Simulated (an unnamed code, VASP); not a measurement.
**One calculation of Na2Nb2O, two programs**

```
Na Nb O
1.0
     3.61156    0.00000    0.00000
     0.00000    3.61156    0.00000
     0.00000    0.00000    7.78053
Na Nb O
2 2 1
Direct
  0.00000 0.00000 0.00000
  0.50000 0.50000 0.50000
  0.50000 0.50000 0.75043
  0.50000 0.50000 0.24957
  0.50000 0.50000 0.00000
```

Alike in both runs: task single point; functional PBE; k mesh 6 × 6 × 2; occupations gaussian, width 0.1 eV; no spin polarisation.

|  | VASP | unnamed code |
| --- | --- | --- |
| version | VASP 6.6.1 | unnamed code |
| potentials or method | VASP PAW PBE potentials, release 64 (Na_pv, Nb_sv, O) | scalar-relativistic, plane waves, PAW |
| plane-wave cutoff (eV) | 520 | 420 |
| valence electrons in the cell | 46 | 50 |

|  | VASP | unnamed code | unnamed code less VASP |
| --- | --- | --- | --- |
| gap on the k mesh at the Fermi level (eV) | none | none | - |
| pressure (GPa) | 9.2 | 8.6 | -0.65 |
| largest component of the traceless stress (GPa) | 46.46 | 45.01 | -1.450 |
| rms of the force components (eV/Å) | 3.381 | 3.230 | -0.1509 |

Atom by atom the forces differ by 0.151 eV/Å (rms over components). A gap of «none» marks a metal or a gap that the smearing closes. The functional is the same, so the differences come from potentials, cutoffs and numerics. The two sets of potentials don't hold the same shells in valence.

Caveats: the k mesh is coarse (spacing up to 0.40 Å⁻¹), so the values aren't converged; forces of over 1 eV/Å show positions far from the minimum, so gaps and moduli don't describe the material at rest.

Run times:

- unnamed code: 7.8 s of wall time on 1 thread of an Intel Xeon at 2.5 GHz (Skylake/Cascade Lake), started by `dft run input.yaml --threads 1 --pin off --max-ram 2560MiB --backend cpu --events-out ev --progress --plain --runs-dir out`.

Each run was timed once on a shared host, so it is rough. A run may also have computed things that aren't shown. The unnamed code was a development build.
